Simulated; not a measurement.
The elements of this relaxed trial crystal are hidden behind letters.

```
lattice vectors (Å)
   5.1735    0.0000    0.0000
   0.0000    5.1735    0.0000
   0.0000    0.0000    5.1735
fractional positions
X 0.0000 0.5000 0.0000
X 0.0000 0.0000 0.5000
X 0.5000 0.0000 0.0000
Z 0.5000 0.5000 0.5000
Q 0.0000 0.0000 0.0000
```

Theory: DFT PBE, scalar-relativistic, plane waves, PAW. Settings of the last relaxation (10-atom cell): 420 eV, 6×6×6 k points, Gaussian smearing of 0.10 eV, no spin polarisation.

* Space group: Pm-3m (No. 221)
* Conventional cell: a = 5.173 Å
* Volume per atom: 27.69 Å³
* Density: 4.77 g/cm³
* Energy over the elements: −1.51 eV/atom
* Gap on the 6×6×6 mesh of the 10-atom cell: 0 eV (the bands meet within 0.015 eV)

Energies are uncorrected and count from the elements' standard states at the same level.

**Question.** X is an s-block element of period 5, Z is a p-block element of period 5 and Q is a p-block element of period 2. Which elements are they?

**Answer.** X = Sr, Z = Sn, Q = O, so the formula is Sr3SnO, here in the antiperovskite type. Density times volume gives a mean mass of 4.77 × 27.69/1.6605 = 79.5 u per atom, and this set has 79.5 u. Around Sr lie 2 O at 2.59 Å, 4 Sn at 3.66 Å and 8 Sr at 3.66 Å; around Sn lie 12 Sr at 3.66 Å; O has 6 Sr at 2.59 Å. Other sets within the hints have nearly the same mass, so mass alone doesn't settle it; this one was computed.

The zero gap may come from the functional, which often closes small gaps, or the cell may be a true semimetal. A later test with randomly moved atoms came back to the same energy, though modes that don't fit the test's cell weren't probed.

Timing: of two of the runs behind this (PBE cell relaxation; inputs of 10 atoms), the shorter took 25 s of wall time and the longer 2.5 min, on one thread of Intel Xeon 6975P-C (Granite Rapids). Launch command: `dft run input.yaml --threads 1 --pin off --max-ram 2560MiB --backend cpu --events-out ev --progress --plain --runs-dir out`. The hosts were shared, so the times are rough. The program was a development build.
